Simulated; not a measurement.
Computed with DFT PBE, scalar-relativistic, plane waves, PAW. All cells share a 420 eV cutoff and Γ-centred k meshes spaced at most about 0.3 Å⁻¹ (about 0.25 or finer for metals, 2π included). No spin polarisation.

These are static total energies at zero pressure.

Two relaxed structures of ScIn₂Se₂:

A.

```xyz
5
Lattice="3.7982 0.0000 0.0000 -1.8991 3.2894 0.0000 0.0000 0.0000 11.1013" Properties=species:S:1:pos:R:3 pbc="T T T"
Sc    0.0000    0.0000    0.0000
In    0.0000    0.0000    7.1700
In    0.0000    0.0000    3.9312
Se    1.8991    1.0965    9.5159
Se    0.0000    2.1929    1.5853
```

B.

```xyz
5
Lattice="1.9035 1.0990 11.0163 -1.9035 1.0990 11.0163 0.0000 -2.1980 11.0163" Properties=species:S:1:pos:R:3 pbc="T T T"
Sc    0.0000    0.0000    0.0000
In    0.0000    0.0000   14.9579
In    0.0000    0.0000   18.0910
Se    0.0000    0.0000   23.6125
Se    0.0000    0.0000    9.4364
```

Problem. Which form is favoured at zero pressure, and by what margin per atom?

Solution. They are level within the accuracy (4 meV/atom apart, with A the lower in these runs). A has space group P-3m1 (No. 164), 27.7 Å³/atom and no gap on its mesh; B has space group R-3m (No. 166), 27.7 Å³/atom and no gap. Counting Se atoms around In and Sc (those within 1.25 times the shortest such distance or 1.15 times the sum of covalent radii, 1.27 where that leaves under three; the shortest distance is added where it exceeds 1.18 times the sum of covalent radii), A and B both have Sc 6, In 3 from 3.2 Å. Both come from invented guesses.

For metals, differences of a few meV/atom aren't resolved. In P-3m1, R-3m an odd number of electrons in the primitive cell allows no gap without spin; a larger cell or a magnetic state could open one. A magnetic state wasn't ruled out in cells without spin, among them P-3m1, R-3m. Cells relaxed within their symmetry can be saddle points.
